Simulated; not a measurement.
Theory: DFT PBE, scalar-relativistic, plane waves, PAW. Settings: cutoff 420 eV, Γ-centred meshes spaced at most about 0.3 Å⁻¹, and about 0.25 Å⁻¹ or finer for metals (2π included), Gaussian smearing. No spin polarisation.

These are static total energies at zero pressure.

Problem. Order these relaxed structures of Rb₃Zn₂ by energy, lowest first, with the energy over the lowest of them.
A.

Space group I4/mmm (No. 139). a = 7.059 Å, b = 7.059 Å, c = 10.472 Å, α = 90.00°, β = 90.00°, γ = 90.00°
```
atom  site  symmetry       x       y       z
  Rb    4d      -4m2  0.0000  0.5000  0.2500
  Rb    2a     4/mmm  0.0000  0.0000  0.0000
  Zn    4e       4mm  0.5000  0.5000  0.1207
```

B.

Space group R-3m:H (No. 166). a = 8.488 Å, b = 8.488 Å, c = 12.496 Å, α = 90.00°, β = 90.00°, γ = 120.00°
| atom | site | symmetry | x | y | z |
| --- | --- | --- | --- | --- | --- |
| Rb | 9d | .2/m | 0.8333 | 0.1667 | 0.1667 |
| Zn | 6c | 3m | 0.3333 | 0.6667 | 0.2685 |

Solution. A (0 meV/atom), B (13 meV/atom). Counting all near atoms (those within 1.25 times the shortest distance at each site; a plus sign parts nearer from farther groups; a slash parts the counts of unlike sites): A has Rb 4+4/2+8, Zn 1; B has Rb 2+8, Zn 1. Both come from invented guesses. The lowest form computed isn't among them: it has space group R-3c (No. 167), 55.1 Å³/atom and lies 27 meV/atom below the best shown. Even the lowest of the cells shown lies +0.17 eV/atom against the elements.

For metals, differences of a few meV/atom aren't resolved. Cells relaxed within their symmetry can be saddle points. Some candidate types were left out of the draw beforehand, so a known form may be missing.
